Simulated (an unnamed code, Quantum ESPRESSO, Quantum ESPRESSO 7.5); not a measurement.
# graphene, 2 layers, AB stacking in a field-effect set-up

How rigid are the bands of graphene, 2 layers, AB stacking under field-effect doping?

Program: Quantum ESPRESSO 7.5. Level of theory: plane-wave DFT, PBE, GBRV ultrasoft pseudopotentials (geometry by the unnamed code with PAW datasets; geometry under PBE-D3(BJ)). Results are calculated unless marked as measured.

## 1. Starting point

The cell holds 4 atoms: 4 C. Its edges and angles: a = 2.467 Å, b = 2.467 Å, c = 25.300 Å, α = 90.0°, β = 90.0°, γ = 120.0°. It derives from C. Vacuum lies along c.

Coordinates:

```cif
data_structure
_symmetry_space_group_name_H-M 'P 1'
_symmetry_Int_Tables_number 1
_cell_length_a 2.4670
_cell_length_b 2.4670
_cell_length_c 25.3000
_cell_angle_alpha 90.000
_cell_angle_beta 90.000
_cell_angle_gamma 120.000
_cell_volume 133.35
loop_
_atom_site_label
_atom_site_type_symbol
_atom_site_fract_x
_atom_site_fract_y
_atom_site_fract_z
_atom_site_occupancy
C1 C 0.66667 0.33333 0.43478 1
C2 C 0.33333 0.66667 0.43478 1
C3 C 0.00000 0.00000 0.56522 1
C4 C 0.66667 0.33333 0.56522 1
```

## 2. Relaxation with the unnamed code

The geometry comes first, from a plane-wave PAW code, so that the later runs on this slab share one structure.

input.yaml

```yaml
crystal:
  lattice:
    - [2.467, 0.0, 0.0]
    - [-1.2335, 2.1364846711, 0.0]
    - [0.0, 0.0, 25.3]
  atoms:
    - { symbol: C, position: [0.6666666667, 0.3333333333, 0.4347826087] }
    - { symbol: C, position: [0.3333333333, 0.6666666667, 0.4347826087] }
    - { symbol: C, position: [0.0, 0.0, 0.5652173913] }
    - { symbol: C, position: [0.6666666667, 0.3333333333, 0.5652173913] }
kpoints:
  mp_grid: { grid: [12, 12, 1] }
hamiltonian:
  xc: pbe
  dispersion: d3bj
scf:
  occupations: { method: fermi_dirac, width: 0.05 }
  convergence: { dr2_threshold: 1.0e-08 }
efield:
  axis: 3
  dipole_correction: true
  ramp_position: 0.97
  ramp_width: 0.04
relax:
  f_tol: 0.01
  cell: { fix: [c, alpha, beta] }
output:
  write_potential: true
  write_density: true
  volumetric_format: npy
```

Run with:

```console
> dft run input.yaml --threads 4 --pin off --max-ram 8192MiB --backend cpu --events-out ev --progress --plain --runs-dir out
```

Numbers of over 12 decimals in the logs are rounded to 6 here.

What it wrote:

```text
Warning: relax.cell: scf.convergence.dr2_threshold = 1e-8 eV is looser than the 4e-10 eV advised for a relaxation that steers and ends on the stress (1e-10 eV for each atom of the cell: 4). What an SCF threshold leaves in a stress goes as its square root, and in the free energy as the threshold itself, and one threshold admits the most on a small cell: [figures from the program's tests cut] Set scf.convergence.dr2_threshold to 4e-10 eV or tighter. The threshold is an SCF's pass mark: one that does not reach it within its budget of iterations ends unconverged, or closes short of it on a stop that the run arms, and scf.convergence.dr2_threshold's page says what that costs each kind of run
Engine: dft, aarch64-unknown-linux-gnu
Pseudopotentials: kind: paw
Pseudopotential: C, paw, valence charge 4, recommended cutoff 420 eV (normal), C.paw
Functional definition: PBE
  parameter kappa = 0.804
  parameter beta = 0.066725
  exchange = pbe_x(kappa = kappa, mu = beta*pi^2/3)
  correlation = pbe_c(beta = beta)
Crystal: 4 atoms, lattice volume = 133.349 Å³
Basis set: ecut = 420 eV, 2515 PW (Γ), exchange–correlation on 36×36×360 points (8 copies of the dense FFT grid, shifted against one another)
Bands: 12, of which v1, the nominal top of the filled ones, is band 8 counted from 1 (7 counted from 0)
Symmetry: 6 space group operations
k-points: 19 of 144 (time reversal used)
Non-local potential: C, projectors of the file, l = 0: 2, l = 1: 2, l = 2: 1
PAW form: soft (Blöchl's): semilocal exchange-correlation on the pseudo side does not see the compensation charge
PAW one-centre angular grid: C, 110 points (default); XC on 64 Gauss nodes
Initial density: superposition of atomic densities (neutral atoms: chi_scale 0, normalization atom), corrected by the library's trained network
Initial wavefunctions: pseudopotential atomic-orbital guess
Functional: x = pbe(κ = 0.804, μ = 0.219515), c = pbe(β = 0.066725)
SCF iter   1: F=—  HF=-1004.214128 eV  |F-HF|=—  |Δ(HF+E_count)|=         —  Δρ=1.71e-3  dr2=5.59e-3  ethr=1.77e-3  p=0.000 e·Å  D=4.99e-6 V/Å  ΔV_dip=-0.00 eV  dr2_dipole=3.75e-9  V_vac-E_F(+/−)=4.59/4.59 eV  ⟨swp⟩=6.8  Hψ=1578  notcnv=0
efield: sawtooth ramp at fractional position 0.9700 (set: `efield.ramp_position`, or a place that a band, a saddle search or an elastic batch's reference lends), width 0.0400; the density the first Hamiltonian is built on has a dipole p = 0.000 e·Å; the dipole correction subtracts the counter field D = 4.99e-6 V/Å, which shifts the + side's vacuum level by -0.00 eV against the − side's; the planar-averaged density in the ramp window peaks in size at 8.0e-6 e/Å³
preconditioner: auto → LDOS  [metal: Δε(μ)=0.000 eV  Ē_g=14.904 eV  σ=0.050 eV  W_gap=0.00  n_scr=14 (ndim 8)  ℏωp=12.9 eV  f_vac=0.715  D(μ)=0.28/eV (n_scr^D=4)  β→1.0]
SCF iter   2: F=—  HF=-1004.215534 eV  |F-HF|=—  |Δ(HF+E_count)|=   1.41e-3  Δρ=7.88e-4  dr2=3.24e-3  ethr=3.49e-5  p=-0.000 e·Å  D=-1.99e-6 V/Å  ΔV_dip=0.00 eV  dr2_dipole=1.73e-8  V_vac-E_F(+/−)=4.19/4.19 eV  ⟨swp⟩=3.5  Hψ=663  notcnv=0
SCF iter   3: F=—  HF=-1004.214685 eV  |F-HF|=—  |Δ(HF+E_count)|=   8.49e-4  Δρ=2.38e-4  dr2=1.99e-4  ethr=2.03e-5  p=0.000 e·Å  D=1.15e-5 V/Å  ΔV_dip=-0.00 eV  dr2_dipole=3.43e-9  V_vac-E_F(+/−)=4.32/4.32 eV  ⟨swp⟩=2.7  Hψ=402  notcnv=0
SCF iter   4: F=—  HF=-1004.214698 eV  |F-HF|=—  |Δ(HF+E_count)|=   1.35e-5  Δρ=5.03e-5  dr2=3.06e-6  ethr=1.24e-6  p=-0.000 e·Å  D=-6.42e-6 V/Å  ΔV_dip=0.00 eV  dr2_dipole=1.21e-9  V_vac-E_F(+/−)=4.30/4.29 eV  ⟨swp⟩=2.4  Hψ=380  notcnv=0
SCF iter   5: F=—  HF=-1004.214712 eV  |F-HF|=—  |Δ(HF+E_count)|=   1.40e-5  Δρ=1.53e-5  dr2=2.93e-7  ethr=1.91e-8  p=0.000 e·Å  D=1.55e-5 V/Å  ΔV_dip=-0.00 eV  dr2_dipole=6.02e-9  V_vac-E_F(+/−)=4.29/4.29 eV  ⟨swp⟩=2.2  Hψ=431  notcnv=0
SCF iter   6: F=-1004.214712 eV  HF=-1004.214712 eV  |F-HF|=9.25e-8  |Δ(HF+E_count)|=   1.62e-8  Δρ=2.76e-6  dr2=9.50e-9  ethr=6.25e-11  p=-0.000 e·Å  D=-1.83e-6 V/Å  ΔV_dip=0.00 eV  dr2_dipole=2.07e-10  V_vac-E_F(+/−)=4.29/4.29 eV  ⟨swp⟩=7.6  Hψ=1615  notcnv=0
SCF 1 converged in 6 iterations: F = -1004.214712 eV  dr2 = 9.50e-9
  greatest PAW one-centre occupation: 0.672 electrons in one spin orbital (limit 2), on the C atom at site 0 (counted from 0), in its partial waves of l = 0
relax step   1: F+E_penalty+E_count = -1004.21471236 eV  Δ(F+E_penalty+E_count) = +0.000e0 eV  max|allowed force component| = 3.014e-2 eV/Å  Δτ_max = 0.0000 Å  P = -0.113 GPa  Ω = 133.349 Å³  fix = [c, alpha, beta]  reactions: c +0.102 GPa  (6 SCF iters, accepted)
Crystal: 4 atoms, lattice volume = 133.232 Å³
Initial density: handed on by an earlier stage of this run
Initial wavefunctions: those handed on with the density
SCF iter   1: F=—  HF=-1004.488901 eV  |F-HF|=—  |Δ(HF+E_count)|=         —  Δρ=2.89e-2  dr2=9.43e-1  ethr=3.10e-3  p=-0.000 e·Å  D=-1.55e-6 V/Å  ΔV_dip=0.00 eV  dr2_dipole=2.57e-10  V_vac-E_F(+/−)=4.30/4.30 eV  ⟨swp⟩=8.3  Hψ=1517  notcnv=0
efield: sawtooth ramp at fractional position 0.9700 (set: `efield.ramp_position`, or a place that a band, a saddle search or an elastic batch's reference lends), width 0.0400; the density the first Hamiltonian is built on has a dipole p = -0.000 e·Å; the dipole correction subtracts the counter field D = -1.55e-6 V/Å, which shifts the + side's vacuum level by +0.00 eV against the − side's; the planar-averaged density in the ramp window peaks in size at 4.1e-7 e/Å³
preconditioner: auto → LDOS  [metal: Δε(μ)=0.202 eV  Ē_g=14.850 eV  σ=0.050 eV  W_gap=0.48  n_scr=14 (ndim 8)  ℏωp=12.9 eV  f_vac=0.698  D(μ)=0.30/eV (n_scr^D=4)  β→1.0]
SCF iter   2: F=—  HF=-1004.500800 eV  |F-HF|=—  |Δ(HF+E_count)|=   1.19e-2  Δρ=1.53e-2  dr2=1.03e0  ethr=3.10e-3  p=0.000 e·Å  D=1.76e-4 V/Å  ΔV_dip=-0.00 eV  dr2_dipole=5.79e-7  V_vac-E_F(+/−)=5.23/5.23 eV  ⟨swp⟩=4.4  Hψ=765  notcnv=0
SCF iter   3: F=—  HF=-1004.210915 eV  |F-HF|=—  |Δ(HF+E_count)|=   2.90e-1  Δρ=2.34e-3  dr2=5.60e-3  ethr=3.10e-3  p=0.000 e·Å  D=3.70e-5 V/Å  ΔV_dip=-0.00 eV  dr2_dipole=4.05e-8  V_vac-E_F(+/−)=4.18/4.19 eV  ⟨swp⟩=3.9  Hψ=725  notcnv=0
SCF iter   4: F=—  HF=-1004.210277 eV  |F-HF|=—  |Δ(HF+E_count)|=   6.38e-4  Δρ=4.80e-4  dr2=2.43e-4  ethr=3.50e-5  p=0.000 e·Å  D=9.49e-6 V/Å  ΔV_dip=-0.00 eV  dr2_dipole=2.34e-9  V_vac-E_F(+/−)=4.25/4.25 eV  ⟨swp⟩=2.4  Hψ=457  notcnv=0  defer=1
[...]
SCF iter   5: F=—  HF=-1004.215893 eV  |F-HF|=—  |Δ(HF+E_count)|=   2.89e-5  Δρ=1.43e-4  dr2=2.13e-5  ethr=3.70e-7  p=0.000 e·Å  D=1.17e-6 V/Å  ΔV_dip=-0.00 eV  dr2_dipole=2.00e-11  V_vac-E_F(+/−)=4.27/4.27 eV  ⟨swp⟩=2.0  Hψ=426  notcnv=0
SCF iter   6: F=—  HF=-1004.215891 eV  |F-HF|=—  |Δ(HF+E_count)|=   2.35e-6  Δρ=1.43e-5  dr2=3.08e-7  ethr=1.33e-7  p=0.000 e·Å  D=5.09e-7 V/Å  ΔV_dip=-0.00 eV  dr2_dipole=1.77e-12  V_vac-E_F(+/−)=4.27/4.27 eV  ⟨swp⟩=2.4  Hψ=384  notcnv=0
SCF iter   7: F=—  HF=-1004.215893 eV  |F-HF|=—  |Δ(HF+E_count)|=   2.76e-6  Δρ=2.13e-6  dr2=4.33e-9  ethr=6.25e-11  p=0.000 e·Å  D=1.02e-6 V/Å  ΔV_dip=-0.00 eV  dr2_dipole=1.75e-12  V_vac-E_F(+/−)=4.27/4.27 eV  ⟨swp⟩=7.4  Hψ=1568  notcnv=0
SCF iter   8: F=-1004.215894 eV  HF=-1004.215894 eV  |F-HF|=1.28e-9  |Δ(HF+E_count)|=   5.99e-8  Δρ=4.14e-7  dr2=2.21e-10  ethr=2.71e-11  p=0.000 e·Å  D=3.39e-7 V/Å  ΔV_dip=-0.00 eV  dr2_dipole=6.41e-12  V_vac-E_F(+/−)=4.27/4.27 eV  ⟨swp⟩=5.9  Hψ=1359  notcnv=0
SCF 3 converged in 8 iterations: F = -1004.215894 eV  dr2 = 2.21e-10
relax step   3: F+E_penalty+E_count = -1004.21589356 eV  Δ(F+E_penalty+E_count) = -1.181e-3 eV  max|allowed force component| = 7.803e-3 eV/Å  Δτ_max = 0.0631 Å  P = -0.049 GPa  Ω = 133.221 Å³  energy of the carried Pulay correction = +1.165e-4 eV  fix = [c, alpha, beta]  reactions: c -0.073 GPa  (8 SCF iters, accepted)
[...]
relax step   4: F+E_penalty+E_count = -1004.21616881 eV  Δ(F+E_penalty+E_count) = -2.753e-4 eV  max|allowed force component| = 2.149e-3 eV/Å  Δτ_max = 0.0176 Å  P = -0.020 GPa  Ω = 133.200 Å³  energy of the carried Pulay correction = +1.359e-4 eV  fix = [c, alpha, beta]  reactions: c -0.032 GPa  (6 SCF iters, accepted)
Initial wavefunctions: pseudopotential atomic-orbital guess (no wavefunctions were taken with the density)
iter 1 solved again at ethr=5.59e-7 eV; its pass at ethr=3.10e-3 eV (dr2=8.94e-5 eV) is discarded
SCF iter   1: F=—  HF=-1004.216025 eV  |F-HF|=—  |Δ(HF+E_count)|=         —  Δρ=4.34e-6  dr2=1.13e-8  ethr=5.59e-7  p=0.000 e·Å  D=1.77e-7 V/Å  ΔV_dip=-0.00 eV  dr2_dipole=6.01e-12  V_vac-E_F(+/−)=4.28/4.28 eV  ⟨swp⟩=3.4  Hψ=2330  notcnv=0
efield: sawtooth ramp at fractional position 0.9700 (set: `efield.ramp_position`, or a place that a band, a saddle search or an elastic batch's reference lends), width 0.0400; the density the first Hamiltonian is built on has a dipole p = 0.000 e·Å; the dipole correction subtracts the counter field D = 1.77e-7 V/Å, which shifts the + side's vacuum level by -0.00 eV against the − side's; the planar-averaged density in the ramp window peaks in size at 4.6e-8 e/Å³
eigensolver tolerance schedule: the retry pair's looser diagonalisation over-reported the residual by 7939.31 of it (diagonalisation noise at an unbounded share of the residual, at the tolerance the schedule requests for it); recorded, not acted on — ethr = c·dr2/N_el stays at c = 1.0e-1
preconditioner: auto → LDOS  [metal: Δε(μ)=0.326 eV  Ē_g=14.838 eV  σ=0.050 eV  W_gap=0.50  n_scr=14 (ndim 8)  ℏωp=12.9 eV  f_vac=0.712  D(μ)=0.28/eV (n_scr^D=4)  β→1.0]
SCF iter   2: F=—  HF=-1004.216047 eV  |F-HF|=—  |Δ(HF+E_count)|=   2.21e-5  Δρ=4.20e-6  dr2=2.15e-8  ethr=7.04e-11  p=0.000 e·Å  D=1.50e-6 V/Å  ΔV_dip=-0.00 eV  dr2_dipole=2.43e-11  V_vac-E_F(+/−)=4.28/4.28 eV  ⟨swp⟩=3.3  Hψ=538  notcnv=0
SCF iter   3: F=-1004.216047 eV  HF=-1004.216047 eV  |F-HF|=4.17e-10  |Δ(HF+E_count)|=   2.98e-9  Δρ=5.44e-7  dr2=2.69e-10  ethr=6.25e-11  p=0.000 e·Å  D=4.03e-7 V/Å  ΔV_dip=-0.00 eV  dr2_dipole=4.63e-12  V_vac-E_F(+/−)=4.28/4.28 eV  ⟨swp⟩=9.2  Hψ=1738  notcnv=0
SCF 5 converged in 3 iterations: F = -1004.216047 eV  dr2 = 2.69e-10
relax step   5: F+E_penalty+E_count = -1004.21604689 eV  Δ(F+E_penalty+E_count) = +1.219e-4 eV  max|allowed force component| = 2.166e-3 eV/Å  Δτ_max = 0.0000 Å  P = -0.020 GPa  Ω = 133.200 Å³  fix = [c, alpha, beta]  reactions: c -0.009 GPa  stress off target by 2.53e-2 GPa on what of the cell is left free  SCF on the basis re-selected at this cell (its energy is not comparable with the rows above)  (3 SCF iters)
basis re-selected at this cell: Δ(F+E_penalty+E_count) = +1.219e-4 eV, ΔP = -0.000 GPa vs the last step (what re-selecting the basis moved, of the pressure what is left beyond the Pulay correction that the steps carried, after the strain that the cell walked since its last selection, with what the two solves' SCF thresholds leave and, on support functions, any second-order correction that the steps lacked; it is no m [...]
WARN: The output density's exchange-correlation potential varies sharply where the density is thin. Do not read a vacuum level from v_tot or v_xc, or from such a field of the output density. On a cell that repeats whose density bears no net charge and no dipole along the vacuum's axis use v_es (v_loc + v_h of the components); under efield.dipole_correction with no amplitude use v_es + v_field, which holds any externa [...]
SCF converged after 3 iterations
Free energy (F): -1004.216047 eV
Harris-Foulkes:  -1004.216047 eV  (|F-HF|=4.17e-10)
Internal energy: -1004.214085 eV  (E = F + TS)
E sigma→0 (E₀):  -1004.215066 eV
Entropy (-TS):   -0.001961 eV (-0.490 meV/atom)
Fermi energy:    -1.287127 eV
Dipole field:    D = 0.000004 V/Å  (p = 0.000003 e·Å, saw-weighted, corrected)
Work function:   Φ+ = 4.2761 eV   Φ− = 4.2762 eV
Levels:          The Fermi level and band energies are counted from a zero that moves with the ramp; work functions are not
--- Per-component energies (eV) ---
  E_band       = -166.774179
  E_kinetic    = 363.493861
  E_local      = -11340.630591  (includes V_loc(G=0)·N_el)
  E_nonlocal   = 109.181660
  E_hartree    = 5483.013709
  E_xc         = -191.948319
  E_vxc        = -237.641338  (∫ρ·V_xc dr)
  E_paw        = -397.368554  (= ΣΔE_a)
  E_vpaw       = -27.205126  (= ΣTr[D̂ρ^β])
  E_aug_tail   = 0.000030  (compensation charges beyond the density's cutoff)
  E_efield     = 0.000000  (sawtooth field / dipole correction)
  E_vefield    = -0.000016  (∫n·V_field dr)
  E_ewald      = 4970.519586
  E_disp       = -0.475468  (pairwise vdW)
  E_smearing   = -0.001961  (= −TS)
  E_closure    = -0.000000  (closes the sum)
  Σ components = -1004.216047   (vs F -1004.216047, Δ=0.00e0)
--- Forces (eV/Å), atoms counted from 1 ---
  atom   1  C      0.00000000     0.00000000     0.00000673
  atom   2  C      0.00000000    -0.00000000     0.00216490
  atom   3  C      0.00000000     0.00000000    -0.00216593
  atom   4  C     -0.00000000    -0.00000000    -0.00000839
  max |Σ_I F_I| component: 2.69e-6 eV/Å
--- Stress (GPa, compression-positive) ---
       -0.025288      -0.000000       0.000000
       -0.000000      -0.025288       0.000000
        0.000000       0.000000      -0.009113
  P = ⅓ Tr σ = -0.0199 GPa (-0.199 kbar)
--- Band table (eV; the first three rows and the last of 19) ---
  k-point 0: bands = [... 4 lower, -4.3209, -4.3209, -4.3129, -4.3129, 2.1398, 2.4994, 3.0809, 3.6641]
  k-point 1: bands = [... 4 lower, -4.9764, -4.9614, -4.6622, -4.6497, 2.3607, 2.7231, 3.3090, 3.8910]
  k-point 2: bands = [... 4 lower, -6.6232, -6.5939, -5.4589, -5.4411, 3.0229, 3.3932, 3.9932, 4.5712]
  k-point 18: bands = [... 4 lower, -11.8425, -11.8424, -1.5957, -1.2872, -1.2872, -0.9610, 9.2943, 9.2943]
--- Relaxed structure (4 steps of the walk, 3 accepted, 1 SCFs on fresh bases) ---
  F+E_penalty+E_count = -1004.21604689 eV   max|allowed force component| = 2.166e-3 eV/Å   (the final SCF, on the basis selected at the relaxed cell)
  cell:  # Å, volume = 133.1996 Å³
    - [2.465619, 0.0, 0]
    - [-1.232809, 2.135288, 0]
    - [0, 0, 25.3]
  atoms:
    - { symbol: C, position: [0.666667, 0.333333, 0.433013] }
    - { symbol: C, position: [0.333333, 0.666667, 0.432982] }
    - { symbol: C, position: [-2.1762812741130657e-17, -1.850371707600889e-17, 0.567018] }
    - { symbol: C, position: [0.666667, 0.333333, 0.566987] }
```

It took 4.3 s on 4 threads of Arm Neoverse V2, shared host; peak memory 0.36 GiB; 14 s of CPU time.

The steps of the relaxation:

```
step  energy less that of the first step (eV)  largest force component (eV/Å)  pressure (GPa)  volume (Å³)
   1                                   0.0000                          0.0301           -0.11       133.35
   2                                   0.0044                          0.0341           -0.09       133.23
   3                                  -0.0012                          0.0078           -0.05       133.22
   4                                  -0.0015                          0.0021           -0.02       133.20
  5*                                  -0.0013                          0.0022           -0.02       133.20
```

Relaxation steps marked * repeat the geometry before them on a plane-wave basis chosen anew for their cell, so energy and pressure can jump there. Relaxation step 2 was tried and not accepted.

```csv
cell as run,before,after,change
a (Å),2.467,2.466,-0.1 %
b (Å),2.467,2.466,-0.1 %
```

The atoms that moved most (Å, along periodic axes as changes of fractional coordinates times the final cell, across vacuum about the mean position):

```
atom     dx     dy      dz  length
  C2  0.000  0.000  -0.046   0.046
  C3  0.000  0.000   0.046   0.046
  C4  0.000  0.000   0.045   0.045
  C1  0.000  0.000  -0.045   0.045
```

Final coordinates:

```cif
data_structure
_symmetry_space_group_name_H-M 'P 1'
_symmetry_Int_Tables_number 1
_cell_length_a 2.4656
_cell_length_b 2.4656
_cell_length_c 25.3000
_cell_angle_alpha 90.000
_cell_angle_beta 90.000
_cell_angle_gamma 120.000
_cell_volume 133.20
loop_
_atom_site_label
_atom_site_type_symbol
_atom_site_fract_x
_atom_site_fract_y
_atom_site_fract_z
_atom_site_occupancy
C1 C 0.66667 0.33333 0.43301 1
C2 C 0.33333 0.66667 0.43298 1
C3 C 0.00000 0.00000 0.56702 1
C4 C 0.66667 0.33333 0.56699 1
```

Read from the output:

```
free energy                     : -1004.2160 eV
energy at zero smearing         : -1004.2151 eV
smearing term TS                : 0.001961 eV
Fermi energy                    : -1.287 eV
gap by band count               : 4.24e-6 eV
symmetry operations             : 6
work function of the upper face : 4.276 eV
work function of the lower face : 4.276 eV
dipole along the normal         : 2.91e-6 e·Å
```

(Continued in part 2 of 7.)

[Logs are printed without paths, hosts, clocks, repeated set-up lines and the standing remarks that a program may print on its own settings, such as how far it seeks lower states.]

[Hosts, paths, dates, database ids (printed as entryN), source tags and the programs' standing remarks are cut or masked in the printed files.]

[Maps of the electrostatic potential energy from the unnamed code leave out the sawtooth potential of an applied field or a dipole correction, so their vacuum need not be flat; planar profiles and work functions include it.]
